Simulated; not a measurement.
A single-point calculation of Bi₂Se₂Te (tetradymite) with a plane-wave code, at the level PBE. The cell was relaxed with r2SCAN+rVV10 and then strained (isotropic +5.0 % on every length), with the atoms relaxed again with r2SCAN+rVV10; k points keep the names of the unstrained zone.

```yaml
crystal:
  lattice:
    - [2.2228262162, 1.2833493143, 10.4270284972]
    - [-2.2228262162, 1.2833493143, 10.4270284972]
    - [0.0, -2.5666986286, 10.4270284972]
  atoms:
    - { symbol: Bi, position: [0.3995685419, 0.3995685419, 0.3995685419] }
    - { symbol: Bi, position: [0.6004314581, 0.6004314581, 0.6004314581] }
    - { symbol: Se, position: [0.222194226, 0.222194226, 0.222194226] }
    - { symbol: Se, position: [0.777805774, 0.777805774, 0.777805774] }
    - { symbol: Te, position: [0.0, 0.0, 0.0] }
kpoints:
  mp_grid: { grid: [8, 8, 8] }
  band_path:
    path:
      - [0.0, 0.0, 0.0]
      - [0.5, 0.5, 0.5]
      - [0.8232343563, 0.1767656437, 0.5]
      - [0.5, -0.1767656437, 0.1767656437]
      - [0.5, 0.0, 0.0]
      - [0.3383828219, -0.3383828219, 0.0]
      - [0.6616171781, 0.0, 0.3383828219]
      - [0.5, 0.0, 0.5]
      - [0.364583, 0.489583, -0.5]
    npoints: 1
hamiltonian:
  xc: pbe
scf:
  occupations: { method: fermi_dirac, width: 0.02 }
  n_extra_bands: 5
output:
  forces: true
  stress: true
  eigenvalues: true
  write_density: true
  write_potential: true
  elf: true
  volumetric_format: npy
```

Some lines of the output have been replaced by numbered gaps.
```
scf.n_extra_bands = 5 over 39 filled bands (N_el = 78.0): the run solves 44 bands
Functional definition: PBE
  parameter kappa = 0.804
  parameter beta = 0.06672455060314922
  exchange = pbe_x(kappa = kappa, mu = beta*pi^2/3)
  correlation = pbe_c(beta = beta)
Crystal: 5 atoms, lattice volume = 178.469 Å³
Basis set: ecut = 420 eV, 3545 PW (Γ), FFT grids on a1−a2, a2, −a2+a3
Symmetry: 12 space group operations
Space group: R-3m (ITA 166)
k-points: 65 of 512
preconditioner: auto → Resta (q_TF=auto, 2.377 Å⁻¹)  ε∞=4.7  [insulator: Δε(μ)=0.792 eV  σ=0.020 eV  ℏωp=14.7 eV]
Free energy (F): -42712.673532 eV
Fermi energy:    6.649410 eV
--- Forces (eV/Å), atoms counted from 1 ---
[1]
--- Stress (GPa, compression-positive) ---
[2]
--- Band table (eV; the first three rows and the last of 65) ---
  k-point 0: bands = […, 4.8752, 4.9740, 5.2268, 5.8740, 5.8740, 6.1904, 7.0205, 7.9540, 7.9540, 8.5183, …]
  k-point 1: bands = […, 4.7748, 5.0005, 5.6005, 5.8475, 5.8967, 6.0493, 7.4010, 8.1441, 8.2455, 8.6450, …]
  k-point 2: bands = […, 4.3755, 4.4024, 5.2827, 5.8241, 5.8883, 6.1754, 7.6596, 8.4580, 8.6599, 9.2553, …]
  k-point 64: bands = […, 4.9142, 4.9730, 5.2120, 5.8527, 5.8527, 6.2153, 7.0196, 8.0370, 8.0370, 8.4594, …]
```

Task: Give the withheld lines. They hold the forces, the stress.

Result:
```
[1]
  atom   1  Bi      0.00000      0.00000    -0.02460
  atom   2  Bi      0.00000      0.00000      0.02460
  atom   3  Se      0.00000      0.00000    -0.06814
  atom   4  Se      0.00000      0.00000      0.06814
  atom   5  Te      0.00000      0.00000      0.00000
[2]
       -2.242958       0.000000       0.000000
        0.000000      -2.242958       0.000000
        0.000000       0.000000       0.155561
  P = ⅓ Tr σ = -1.4435 GPa (-14.435 kbar)
```

bands.tsv, columns around the gap (it counts bands from 0):
```tsv
# k_distance	band_34	band_35	band_36	band_37	band_38	band_39	band_40	band_41	band_42
# fermi_ev = 6.649410
# [0, 0, 0] at k_distance = 0.000000
# [0.5, 0.5, 0.5] at k_distance = 0.301293
# [0.8232343563, 0.1767656437, 0.5] at k_distance = 1.214968
# [0.5, -0.1767656437, 0.1767656437] at k_distance = 1.421827
# [0.5, 0, 0] at k_distance = 1.921484
# [0.3383828219, -0.3383828219, 0] at k_distance = 2.410319
# [0.6616171781, 0, 0.3383828219] at k_distance = 2.612697
# [0.5, 0, 0.5] at k_distance = 3.069534
# [0.364583, 0.489583, -0.5] at k_distance = 5.187844
# levels_relative_to = fermi_ev
0.000	-1.675	-1.423	-0.775	-0.775	-0.459	0.371	1.305	1.305	1.869
0.301	-1.676	-1.437	-0.797	-0.797	-0.434	0.370	1.388	1.388	1.810
1.215	-2.448	-2.211	-1.156	-0.595	-0.480	2.134	2.224	2.508	3.833
1.422	-2.448	-2.211	-1.156	-0.595	-0.480	2.134	2.224	2.508	3.833
1.921	-2.669	-1.978	-1.122	-0.851	-0.716	0.954	2.205	2.917	2.981
2.410	-2.372	-2.277	-1.158	-0.614	-0.483	2.155	2.234	2.514	3.963
2.613	-2.372	-2.277	-1.158	-0.614	-0.483	2.155	2.234	2.514	3.963
3.070	-2.579	-1.577	-1.207	-0.935	-0.773	1.195	2.386	2.397	2.951
5.188	-1.652	-1.425	-0.740	-0.714	-0.381	0.553	1.468	1.588	2.156
```
In order the rows are Γ, T, H₂, H₀, L, S₀, S₂, F, (0.365, 0.490, -1/2).

Command: `dft run input.yaml --threads 4 --pin off --max-ram 4608MiB --backend cpu --events-out ev --progress --plain --runs-dir out`.

Task: It took 12 s on 4 threads of Intel(R) Xeon(R) Processor @ 2.70GHz, with other jobs on the host. What peak of host memory did it reach?

Result: About 0.8 GiB.

Simulation only: spin-unpolarised, and no claim that this is the phase found in nature.

Spin-orbit coupling is left out; in compounds of Pb, Bi, Tl or Hg it can lower a gap by up to about 1 eV, split its edges or invert the bands.
